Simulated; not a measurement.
Computed with DFT PBE, scalar-relativistic, plane waves, PAW. Settings: cutoff 420 eV, Γ-centred meshes spaced at most about 0.3 Å⁻¹, and about 0.25 Å⁻¹ or finer for metals (2π included), Gaussian smearing. No spin polarisation.

These are static total energies at zero pressure.

Two relaxed structures of MgZr4N2:

A.

```yaml
crystal:
  lattice:
    - [3.28464, 0.00000, 0.00000]
    - [-1.64232, 2.84459, 0.00000]
    - [0.00000, 0.00000, 26.03368]
  atoms:
    - { symbol: Mg, position: [0.66667, 0.33333, 0.75000] }
    - { symbol: Mg, position: [0.33333, 0.66667, 0.25000] }
    - { symbol: Zr, position: [0.00000, 0.00000, 0.85217] }
    - { symbol: Zr, position: [0.66667, 0.33333, 0.94765] }
    - { symbol: Zr, position: [0.00000, 0.00000, 0.14783] }
    - { symbol: Zr, position: [0.33333, 0.66667, 0.05235] }
    - { symbol: Zr, position: [0.00000, 0.00000, 0.64783] }
    - { symbol: Zr, position: [0.66667, 0.33333, 0.55235] }
    - { symbol: Zr, position: [0.00000, 0.00000, 0.35217] }
    - { symbol: Zr, position: [0.33333, 0.66667, 0.44765] }
    - { symbol: N, position: [0.33333, 0.66667, 0.89734] }
    - { symbol: N, position: [0.66667, 0.33333, 0.10266] }
    - { symbol: N, position: [0.33333, 0.66667, 0.60266] }
    - { symbol: N, position: [0.66667, 0.33333, 0.39734] }
```

B.

```yaml
crystal:
  lattice:
    - [3.27366, 0.00000, 0.00000]
    - [-1.63683, 2.83508, 0.00000]
    - [0.00000, 0.00000, 13.07711]
  atoms:
    - { symbol: Mg, position: [0.00000, 0.00000, 0.00000] }
    - { symbol: Zr, position: [0.66667, 0.33333, 0.79764] }
    - { symbol: Zr, position: [0.33333, 0.66667, 0.60514] }
    - { symbol: Zr, position: [0.33333, 0.66667, 0.20236] }
    - { symbol: Zr, position: [0.66667, 0.33333, 0.39486] }
    - { symbol: N, position: [0.00000, 0.00000, 0.70041] }
    - { symbol: N, position: [0.00000, 0.00000, 0.29960] }
```

Problem. Which would you expect to be lower, and how large is the difference?

Solution. A is lower, by 15 meV/atom. A has space group P6_3/mmc (No. 194), 17.4 Å³/atom and no gap on its mesh; B has space group P-3m1 (No. 164), 17.3 Å³/atom and no gap. In A, around Mg lie 6 Zr at 3.27 Å and 6 Mg at 3.28 Å; Zr on its first site is surrounded by 3 N at 2.23 Å, 9 Zr at 3.13–3.28 Å and 3 Mg at 3.27 Å; N has 6 Zr at 2.23–2.30 Å; 1 more site not described. In B, around Mg lie 6 Zr at 3.25 Å and 6 Mg at 3.27 Å; Zr on its first site has 3 N at 2.28 Å, 9 Zr at 3.15–3.27 Å and 3 Mg at 3.25 Å; around N lie 6 Zr at 2.26–2.28 Å; 1 more site not described. Both come from invented guesses.

For metals, differences of a few meV/atom aren't resolved. Cells relaxed within their symmetry can be saddle points.
